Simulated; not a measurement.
**hBN monolayer: molecular dynamics**

The plan is to see how the atoms of the slab or sheet move when hot. The start is relaxed first. Runs: 100 steps of 1 fs under a Nosé-Hoover thermostat at 900 K; 150 steps of 1 fs under a Nosé-Hoover thermostat at 1350 K. The slab cell is 4×4, 1 layer thick.

Program: an electronic-structure code. Level of theory: DFT PBE, plane waves, PAW, scalar-relativistic, no spin polarisation. These are calculated values, not measurements.

## 1. The starting structure

The cell holds 32 atoms (B16N16): a = 10.040 Å, b = 10.040 Å, c = 11.000 Å, α = 90.00°, β = 90.00°, γ = 120.00°.

The coordinates stand in the first input below.

## 2. Relaxing the start

The input, input.yaml:

```yaml
crystal:
  lattice:
    - [10.04, 0.0, 0.0]
    - [-5.02, 8.694895, 0.0]
    - [0.0, 0.0, 11.0]
  atoms:
    - { symbol: B, position: [0.0, 0.0, 0.0909091] }
    - { symbol: "N", position: [0.1666667, 0.0833333, 0.0909091] }
    - { symbol: B, position: [0.0, 0.25, 0.0909091] }
    - { symbol: "N", position: [0.1666667, 0.3333333, 0.0909091] }
    - { symbol: B, position: [0.0, 0.5, 0.0909091] }
    - { symbol: "N", position: [0.1666667, 0.5833333, 0.0909091] }
    - { symbol: B, position: [0.0, 0.75, 0.0909091] }
    - { symbol: "N", position: [0.1666667, 0.8333333, 0.0909091] }
    - { symbol: B, position: [0.25, 0.0, 0.0909091] }
    - { symbol: "N", position: [0.4166667, 0.0833333, 0.0909091] }
    - { symbol: B, position: [0.25, 0.25, 0.0909091] }
    - { symbol: "N", position: [0.4166667, 0.3333333, 0.0909091] }
    - { symbol: B, position: [0.25, 0.5, 0.0909091] }
    - { symbol: "N", position: [0.4166667, 0.5833333, 0.0909091] }
    - { symbol: B, position: [0.25, 0.75, 0.0909091] }
    - { symbol: "N", position: [0.4166667, 0.8333333, 0.0909091] }
    - { symbol: B, position: [0.5, 0.0, 0.0909091] }
    - { symbol: "N", position: [0.6666667, 0.0833333, 0.0909091] }
    - { symbol: B, position: [0.5, 0.25, 0.0909091] }
    - { symbol: "N", position: [0.6666667, 0.3333333, 0.0909091] }
    - { symbol: B, position: [0.5, 0.5, 0.0909091] }
    - { symbol: "N", position: [0.6666667, 0.5833333, 0.0909091] }
    - { symbol: B, position: [0.5, 0.75, 0.0909091] }
    - { symbol: "N", position: [0.6666667, 0.8333333, 0.0909091] }
    - { symbol: B, position: [0.75, 0.0, 0.0909091] }
    - { symbol: "N", position: [0.9166667, 0.0833333, 0.0909091] }
    - { symbol: B, position: [0.75, 0.25, 0.0909091] }
    - { symbol: "N", position: [0.9166667, 0.3333333, 0.0909091] }
    - { symbol: B, position: [0.75, 0.5, 0.0909091] }
    - { symbol: "N", position: [0.9166667, 0.5833333, 0.0909091] }
    - { symbol: B, position: [0.75, 0.75, 0.0909091] }
    - { symbol: "N", position: [0.9166667, 0.8333333, 0.0909091] }
basis:
  ecutwfc: 420.0
kpoints:
  mp_grid: { grid: [1, 1, 1] }
hamiltonian:
  xc: pbe
scf:
  occupations: { method: fermi_dirac, width: 0.05 }
  lower_state_search: "off"
relax:
  f_tol: 0.08
  max_steps: 25
  adjacent_minimum: "off"
output:
  write_density: true
  write_potential: true
  elf: true
  volumetric_format: npy
```

Command:

```sh
$ dft run input.yaml --threads 1 --pin off --max-ram 3072MiB --backend cpu --events-out ev --progress --plain --runs-dir out
```

The program printed, shortened:

```text
Warning: RAYON_NUM_THREADS=1 ignored (pool sized by the plan → 1); use --threads N
[...]
Pseudopotentials: kind: paw
Pseudopotential: B, paw, valence charge 3, recommended cutoff 420 eV (normal), B.paw
Pseudopotential: N, paw, valence charge 5, recommended cutoff 420 eV (normal), N.paw
Functional definition: PBE
[...]
Crystal: 32 atoms, lattice volume = 960.264 Å³
Basis set: ecut = 420 eV, 18757 PW (Γ), exchange–correlation on 144×144×150 points (8 copies of the dense FFT grid, shifted against one another)
Bands: 96, of which v1, the nominal top of the filled ones, is band 64 counted from 1 (63 counted from 0)
Symmetry: 192 space group operations
Space group: P-6m2 (ITA 187), of the structure as read, at distance tolerance 9.9e-5 Å
k-points: 1
[...]
SCF iter   1: F=—  HF=-8678.544484 eV  |F-HF|=—  |Δ(HF+E_count)|=         —  Δρ=2.95e-3  dr2=3.01e-2  ethr=1.77e-3  ⟨swp⟩=16.0  Hψ=731  notcnv=0  defer=8
[...]
SCF iter   7: F=-8678.560045 eV  HF=-8678.560045 eV  |F-HF|=5.04e-10  |Δ(HF+E_count)|=   1.59e-8  Δρ=6.96e-7  dr2=2.12e-9  ethr=7.81e-11  ⟨swp⟩=8.0  Hψ=514  notcnv=0
[...]
relax step   1: F+E_penalty+E_count = -8678.56004486 eV  Δ(F+E_penalty+E_count) = +0.000e0 eV  max|allowed force component| = 7.253e-24 eV/Å  Δτ_max = 0.0000 Å  (7 SCF iters, accepted)
NSCF: frozen V_eff on 1 k-points
[...]
WARN: The output density's exchange-correlation potential varies sharply where the density is thin. Do not read a vacuum level from v_tot or v_xc, or from such a field of the output density. On a cell that repeats whose density bears no net charge and no dipole along the vacuum's axis use [...]
    - { symbol: N, position: [0.41666666666666674, 0.08333333333333331, 0.0909091] }
    - { symbol: B, position: [0.25, 0.24999999999999997, 0.0909091] }
    - { symbol: N, position: [0.4166666666666667, 0.33333333333333326, 0.0909091] }
    - { symbol: B, position: [0.24999999999999997, 0.49999999999999994, 0.0909091] }
    - { symbol: N, position: [0.41666666666666663, 0.5833333333333331, 0.0909091] }
    - { symbol: B, position: [0.24999999999999997, 0.7499999999999999, 0.0909091] }
    - { symbol: N, position: [0.4166666666666667, 0.8333333333333331, 0.0909091] }
    - { symbol: B, position: [0.4999999999999999, -8.745896421808919e-18, 0.0909091] }
    - { symbol: N, position: [0.6666666666666667, 0.08333333333333331, 0.0909091] }
    - { symbol: B, position: [0.4999999999999999, 0.24999999999999997, 0.0909091] }
    - { symbol: N, position: [0.6666666666666667, 0.33333333333333326, 0.0909091] }
    - { symbol: B, position: [0.4999999999999999, 0.49999999999999994, 0.0909091] }
    - { symbol: N, position: [0.6666666666666667, 0.5833333333333331, 0.0909091] }
    - { symbol: B, position: [0.4999999999999999, 0.7499999999999999, 0.0909091] }
    - { symbol: N, position: [0.6666666666666667, 0.8333333333333331, 0.0909091] }
    - { symbol: B, position: [0.7499999999999999, -8.745896421808919e-18, 0.0909091] }
    - { symbol: N, position: [0.9166666666666666, 0.08333333333333331, 0.0909091] }
    - { symbol: B, position: [0.7499999999999999, 0.24999999999999997, 0.0909091] }
    - { symbol: N, position: [0.9166666666666666, 0.33333333333333326, 0.0909091] }
    - { symbol: B, position: [0.7499999999999999, 0.49999999999999994, 0.0909091] }
    - { symbol: N, position: [0.9166666666666665, 0.5833333333333331, 0.0909091] }
    - { symbol: B, position: [0.7499999999999999, 0.7499999999999999, 0.0909091] }
    - { symbol: N, position: [0.9166666666666667, 0.8333333333333331, 0.0909091] }
```

Run time: 11 s. Hardware: 1 thread of Arm Neoverse V1, shared host; peak memory 0.71 GiB.

Symmetry fixes every atom, so the forces vanish and nothing can move.

## 3. Run 1

100 steps of 1 fs under a Nosé-Hoover thermostat at 900 K, from the relaxed start.

The input, input.yaml:

```yaml
crystal:
  lattice:
    - [10.04, 0.0, 0.0]
    - [-5.02, 8.694895, 0.0]
    - [0.0, 0.0, 11.0]
  atoms:
    - { symbol: B, position: [0.0, 0.0, 0.0909091] }
    - { symbol: "N", position: [0.16666667, 0.08333333, 0.0909091] }
    - { symbol: B, position: [0.0, 0.25, 0.0909091] }
    - { symbol: "N", position: [0.16666667, 0.33333333, 0.0909091] }
    - { symbol: B, position: [0.0, 0.5, 0.0909091] }
    - { symbol: "N", position: [0.16666667, 0.58333334, 0.0909091] }
    - { symbol: B, position: [0.0, 0.75, 0.0909091] }
    - { symbol: "N", position: [0.16666667, 0.83333334, 0.0909091] }
    - { symbol: B, position: [0.25, 0.0, 0.0909091] }
    - { symbol: "N", position: [0.41666667, 0.08333333, 0.0909091] }
    - { symbol: B, position: [0.25, 0.25, 0.0909091] }
    - { symbol: "N", position: [0.41666667, 0.33333333, 0.0909091] }
    - { symbol: B, position: [0.25, 0.5, 0.0909091] }
    - { symbol: "N", position: [0.41666667, 0.58333334, 0.0909091] }
    - { symbol: B, position: [0.25, 0.75, 0.0909091] }
    - { symbol: "N", position: [0.41666667, 0.83333334, 0.0909091] }
    - { symbol: B, position: [0.5, 0.0, 0.0909091] }
    - { symbol: "N", position: [0.66666666, 0.08333333, 0.0909091] }
    - { symbol: B, position: [0.5, 0.25, 0.0909091] }
    - { symbol: "N", position: [0.66666667, 0.33333333, 0.0909091] }
    - { symbol: B, position: [0.5, 0.5, 0.0909091] }
    - { symbol: "N", position: [0.66666667, 0.58333334, 0.0909091] }
    - { symbol: B, position: [0.5, 0.75, 0.0909091] }
    - { symbol: "N", position: [0.66666667, 0.83333334, 0.0909091] }
    - { symbol: B, position: [0.75, 0.0, 0.0909091] }
    - { symbol: "N", position: [0.91666666, 0.08333333, 0.0909091] }
    - { symbol: B, position: [0.75, 0.25, 0.0909091] }
    - { symbol: "N", position: [0.91666666, 0.33333333, 0.0909091] }
    - { symbol: B, position: [0.75, 0.5, 0.0909091] }
    - { symbol: "N", position: [0.91666667, 0.58333334, 0.0909091] }
    - { symbol: B, position: [0.75, 0.75, 0.0909091] }
    - { symbol: "N", position: [0.91666667, 0.83333334, 0.0909091] }
basis:
  ecutwfc: 420.0
kpoints:
  mp_grid: { grid: [1, 1, 1] }
hamiltonian:
  xc: pbe
scf:
  occupations: { method: fermi_dirac, width: 0.05 }
  lower_state_search: "off"
md:
  timestep: 1
  n_steps: 100
  ensemble: nvt_nose_hoover
  temperature: 900.0
  initial_velocities: maxwell_boltzmann
  seed: 648782
  nose_hoover: { tau: 50.0, chain_length: 3 }
```

Command:

```sh
$ dft run input.yaml --threads 1 --pin off --max-ram 3072MiB --backend cpu --events-out ev --progress --plain --runs-dir out
```

The program printed, shortened:

```text
Warning: md: disabling space-group detection — thermal motion breaks the input geometry's symmetry, so no spatial operation reduces the k-mesh or symmetrises the density; time reversal is kept, so that k and −k are solved as one point where they differ and the mesh holds both, and exact [...]
Warning: RAYON_NUM_THREADS=1 ignored (pool sized by the plan → 1); use --threads N
[...]
Pseudopotentials: kind: paw
Pseudopotential: B, paw, valence charge 3, recommended cutoff 420 eV (normal), B.paw
Pseudopotential: N, paw, valence charge 5, recommended cutoff 420 eV (normal), N.paw
Functional definition: PBE
[...]
Crystal: 32 atoms, lattice volume = 960.264 Å³
Basis set: ecut = 420 eV, 18757 PW (Γ), exchange–correlation on 144×144×150 points (8 copies of the dense FFT grid, shifted against one another)
Bands: 96, of which v1, the nominal top of the filled ones, is band 64 counted from 1 (63 counted from 0)
Symmetry: 1 space group operations
k-points: 1
[...]
SCF iter   1: F=—  HF=-8678.544461 eV  |F-HF|=—  |Δ(HF+E_count)|=         —  Δρ=2.95e-3  dr2=3.01e-2  ethr=1.77e-3  ⟨swp⟩=16.0  Hψ=735  notcnv=0  defer=8
[...]
md step     0: t =     0.00 fs  T =   900.0 K  F+E_penalty+E_count = -8678.56004485 eV  E_kin = 3.606354 eV  conserved = -8674.95369088 eV  (7 SCF iters)
[...]
md step     2: t =     2.00 fs  T =   779.3 K  F+E_penalty+E_count = -8678.06883702 eV  E_kin = 3.122737 eV  conserved = -8674.94623568 eV  (8 SCF iters)
[...]
md step     3: t =     3.00 fs  T =   653.9 K  F+E_penalty+E_count = -8677.55897028 eV  E_kin = 2.620207 eV  conserved = -8674.93931934 eV  (7 SCF iters)
```

## 4. The output, continued: dynamics from the start

The log, continued, shortened:

```text
md step     4: t =     4.00 fs  T =   518.4 K  F+E_penalty+E_count = -8677.00804886 eV  E_kin = 2.077259 eV  conserved = -8674.93219608 eV  (7 SCF iters)
[...]
md step    18: t =    18.00 fs  T =   357.4 K  F+E_penalty+E_count = -8676.26922628 eV  E_kin = 1.432230 eV  conserved = -8674.92959690 eV  (4 SCF iters)
[...]
md step    32: t =    32.00 fs  T =   277.7 K  F+E_penalty+E_count = -8675.70980530 eV  E_kin = 1.112624 eV  conserved = -8674.92737381 eV  (4 SCF iters)
[...]
md step    46: t =    46.00 fs  T =   467.7 K  F+E_penalty+E_count = -8676.19507362 eV  E_kin = 1.873917 eV  conserved = -8674.92864576 eV  (4 SCF iters)
[...]
md step    60: t =    60.00 fs  T =   409.3 K  F+E_penalty+E_count = -8675.6
[...]
md step   100: t =   100.00 fs  T =   530.8 K  F+E_penalty+E_count = -8675.43977651 eV  E_kin = 2.126967 eV  conserved = -8674.92567376 eV  (8 SCF iters)
SCF converged after 8 iterations
Free energy (F): -8675.439777 eV
[...]
E sigma→0 (E₀):  -8675.439777 eV
Fermi energy:    -0.716453 eV
[...]
--- Forces (eV/Å), atoms counted from 1 ---
  atom   1  B     -0.18455793     1.96808092     0.37376960
  atom   2  N     -1.59534965     1.77776707    -1.43996901
  atom   3  B      2.42723675     0.23548270    -0.14064853
  atom   4  N     -2.17895956    -2.30842413    -0.27280804
  atom   5  B      1.56759997     0.24300560     0.13737998
  atom   6  N     -3.88288713     2.43885005    -0.64846038
  atom   7  B     -0.22603187    -1.33177638     0.46226085
  atom   8  N      2.21853558     3.86959924    -1.12064545
[...]
--- MD trajectory: 100 steps, t = 0.0 → 100.0 fs ---
  final state: T = 530.8 K   F+E_penalty+E_count = -8675.43977651 eV   E_kin = 2.126967 eV
  conserved energy: peak-to-peak 3.287e-2 eV (1.027e-3 eV/atom) over 100.0 fs
```

Wall time 8.8 min (1 thread of Arm Neoverse V1, shared host); peak memory 0.78 GiB.

## 5. Frames and traces

One step in 6; energies are changes from step 0; msd is the mean square displacement from the start, the centre of mass held:

```csv
time (fs),T (K),potential energy change (meV/atom),conserved energy change (meV/atom),msd N (Å²),msd B (Å²)
0.0,900,0.0,0.00,0.000,0.000
6.0,321,73.6,0.93,0.005,0.003
12.0,536,46.9,0.31,0.011,0.004
18.0,357,71.6,0.75,0.017,0.007
24.0,604,42.9,0.33,0.021,0.009
30.0,370,76.5,0.71,0.024,0.018
36.0,399,75.5,0.58,0.025,0.025
42.0,504,66.6,0.57,0.027,0.024
48.0,558,63.8,0.65,0.031,0.020
54.0,676,53.3,0.51,0.035,0.017
60.0,409,89.9,0.90,0.038,0.022
66.0,746,50.4,0.41,0.038,0.027
72.0,476,88.0,0.91,0.039,0.036
78.0,536,82.8,0.57,0.043,0.038
84.0,384,105.3,0.91,0.048,0.034
90.0,683,71.0,0.50,0.048,0.025
96.0,486,100.8,0.96,0.044,0.018
100.0,531,97.5,0.88,0.039,0.015
```

time (fs), T (K) and a bar:
```
      0.0        900 ##############################
      4.0        518 #########
      9.0        361 #
     13.0        552 ###########
     17.0        393 ###
     22.0        486 ########
     26.0        622 ###############
     30.0        370 ##
     35.0        342 
     39.0        528 ##########
     43.0        477 #######
     48.0        558 ############
     52.0        718 ####################
     57.0        502 #########
     61.0        433 #####
     65.0        700 ###################
     70.0        608 ##############
     74.0        442 #####
     78.0        536 ##########
     83.0        407 ###
     87.0        471 #######
     91.0        716 ####################
     96.0        486 ########
    100.0        531 ##########
```

## 6. Snapshots as a file

Extended XYZ, with forces in eV/Å:

```xyz
32
Lattice="10.040 0.000 0.000 -5.020 8.695 0.000 0.000 0.000 11.000" Properties=species:S:1:pos:R:3:forces:R:3 pbc="T T T" time_fs=33.0 T=273 dE=2.8801
B    -0.056   -0.008    1.049    3.183    0.044    0.446
N     1.258    0.776    1.061   -0.400   -2.785    1.058
B    -1.226    2.174    0.964   -0.581    1.161   -0.106
N     0.048    2.914    0.928   -0.901    0.063   -0.348
B    -2.521    4.353    1.029    0.212   -0.009   -0.811
N    -1.280    5.074    0.886    1.471   -1.796   -0.279
B    -3.802    6.531    1.138    2.771   -0.017   -0.745
N    -2.465    7.296    1.041   -3.076   -4.418    0.972
B     2.503   -0.060    1.246    0.236    4.569   -1.429
N     3.773    0.700    1.191   -0.246    1.561    0.669
B     1.279    2.206    1.152    0.214   -0.260    0.276
N     2.518    2.952    1.436    0.075   -0.853   -1.784
B     0.061    4.359    0.779   -2.893   -0.600    1.974
N     1.262    5.065    0.938   -0.610    1.197   -1.146
B    -1.311    6.448    1.000    2.441    3.531   -0.090
N     0.002    7.238    1.010   -0.582   -0.569   -0.211
B     5.029    0.009    1.097    0.232   -1.161   -1.208
N     6.309    0.714    0.879   -2.159   -0.120    0.390
B     3.756    2.191    1.149   -0.599   -0.679    0.459
N     4.997    2.893    0.858   -1.859    0.693   -0.020
B     2.458    4.346    1.038    3.276    0.110    0.279
N     3.775    5.067    0.835   -1.228   -0.166   -0.471
B     1.235    6.516    0.828    0.747    0.290    1.115
N     2.538    7.195    0.850   -1.210    2.011   -0.895
B     7.533   -0.025    0.851    0.693    0.004    0.958
N     8.793    0.724    1.012   -1.426   -0.243   -0.705
B     6.149    2.147    0.889    5.737    0.367    0.201
N     7.552    2.932    0.975   -1.815   -2.134   -0.193
B     5.011    4.355    0.811    0.757    0.427    1.737
N     6.277    5.106    1.064   -0.843   -1.445   -0.584
B     3.798    6.535    0.826   -0.696   -2.083    1.432
N     5.015    7.190    1.154   -0.919    3.310   -0.943
32
Lattice="10.040 0.000 0.000 -5.020 8.695 0.000 0.000 0.000 11.000" Properties=species:S:1:pos:R:3:forces:R:3 pbc="T T T" time_fs=67.0 T=759 dE=1.5805
B     0.042   -0.004    1.150   -2.184   -0.636   -0.823
N     1.228    0.720    1.463    1.411    0.694   -1.042
B    -1.244    2.184    0.857   -0.075   -1.847    0.960
N    -0.003    2.905    1.084   -0.458   -0.547   -0.236
B    -2.469    4.340    0.758   -1.598   -0.182    1.546
N    -1.252    5.078    0.894    0.106    0.339    0.112
B    -3.750    6.480    1.043   -0.782    0.758    0.211
N    -2.509    7.219    1.273   -0.143    0.852   -0.842
B     2.531    0.010    1.319   -0.955   -0.764    0.833
N     3.782    0.726    1.315    0.304   -0.473   -0.789
B     1.242    2.188    1.226    0.055   -0.742    0.118
N     2.500    2.891    1.089    0.507   -0.788    0.216
B     0.001    4.345    1.015   -0.564    0.147   -1.123
N     1.226    5.038    0.867    1.678    1.535   -0.291
B    -1.258    6.552    1.025   -0.111   -1.056   -0.175
N    -0.020    7.265    0.874    0.754    0.575    0.001
B     5.052    0.038    0.969   -1.554   -0.677    1.112
N     6.266    0.767    0.905    1.219   -1.534   -0.478
B     3.772    2.163    1.231   -0.131    0.491   -0.760
N     5.012    2.875    1.069    1.007    1.263   -0.065
B     2.518    4.301    0.854   -0.707    1.826    1.534
N     3.736    5.109    0.972    0.852   -1.367   -0.451
B     1.241    6.539    0.787    0.219   -0.713    0.370
N     2.496    7.303    0.766   -0.115   -2.609    0.162
B     7.537    0.013    0.839   -1.348    0.276   -0.221
N     8.765    0.669    0.892    2.886    3.006    0.495
B     6.319    2.171    0.887   -2.593    0.835    0.631
N     7.532    2.872    0.777    1.502    1.577   -0.640
B     5.031    4.364    1.024   -1.924   -1.350   -0.578
N     6.257    5.037    0.908    2.237    0.823   -0.306
B     3.768    6.549    0.883   -1.121    0.056   -0.218
N     5.019    7.238    0.954    1.626    0.233    0.735
32
Lattice="10.040 0.000 0.000 -5.020 8.695 0.000 0.000 0.000 11.000" Properties=species:S:1:pos:R:3:forces:R:3 pbc="T T T" time_fs=100.0 T=531 dE=3.1203
B    -0.001    0.003    1.088   -0.185    1.968    0.374
N     1.272    0.698    1.410   -1.595    1.778   -1.440
B    -1.317    2.201    0.959    2.427    0.235   -0.141
N     0.018    2.930    1.121   -2.179   -2.308   -0.273
B    -2.553    4.360    0.848    1.568    0.243    0.137
N    -1.225    5.034    0.964   -3.883    2.439   -0.648
B    -3.775    6.573    0.977   -0.226   -1.332    0.462
N    -2.538    7.167    1.269    2.219    3.870   -1.121
B     2.535    0.066    1.291   -0.510   -3.275    0.534
N     3.766    0.778    1.258    0.900   -1.593   -1.088
B     1.256    2.169    1.142   -0.658   -0.517    0.241
N     2.488    2.861    0.890    1.248    1.011    1.491
B    -0.062    4.338    0.973    3.945   -0.356   -0.258
N     1.249    5.020    0.822    1.488    2.192    1.725
B    -1.240    6.552    0.969   -1.990   -2.698    1.234
N    -0.038    7.247    0.913    3.093    0.644   -0.236
B     5.010   -0.003    0.997   -1.333    0.289    0.796
N     6.244    0.691    0.925    1.896   -0.141   -0.411
B     3.756    2.200    1.067    1.136   -0.313    0.873
N     5.064    2.867    1.190   -0.211    0.831   -1.255
B     2.556    4.313    1.092   -3.094   -0.184   -2.973
N     3.768    5.043    0.989    0.515    0.680    1.334
B     1.326    6.531    0.864   -2.374   -1.147   -0.760
N     2.567    7.302    0.757   -1.516   -3.287    1.165
B     7.523   -0.001    0.847    0.463    1.515   -0.166
N     8.762    0.761    0.898    0.595   -0.496    0.572
B     6.368    2.110    0.925   -4.956    0.927    0.920
N     7.475    2.900    0.762    2.778    0.884    0.369
B     5.031    4.331    1.040    1.292   -0.314   -0.724
N     6.285    5.107    0.819   -1.861   -0.344    0.559
B     3.739    6.488    0.996    1.898    1.826   -1.662
N     5.017    7.309    0.958   -0.889   -3.025    0.370
```

On run 1: Against a set 900 K the second half averages 554 K with a spread of 111 K (in equilibrium 32 atoms would scatter by about 132 K, over a far longer run); 80 meV/atom has gone into potential energy, and a thermostat that acts over some 50 fs has not made it up in 100 fs. The conserved energy strays from its start by at most 1.03 meV/atom, 1.6 % of the mean kinetic energy, so a step of 1 fs is short enough over this time. The farthest move is 0.50 Å against a mean nearest distance of 1.4 Å: a large displacement, and the run is too short to tell whether atoms leave their places.

(Part 1 of 2 ends here.)
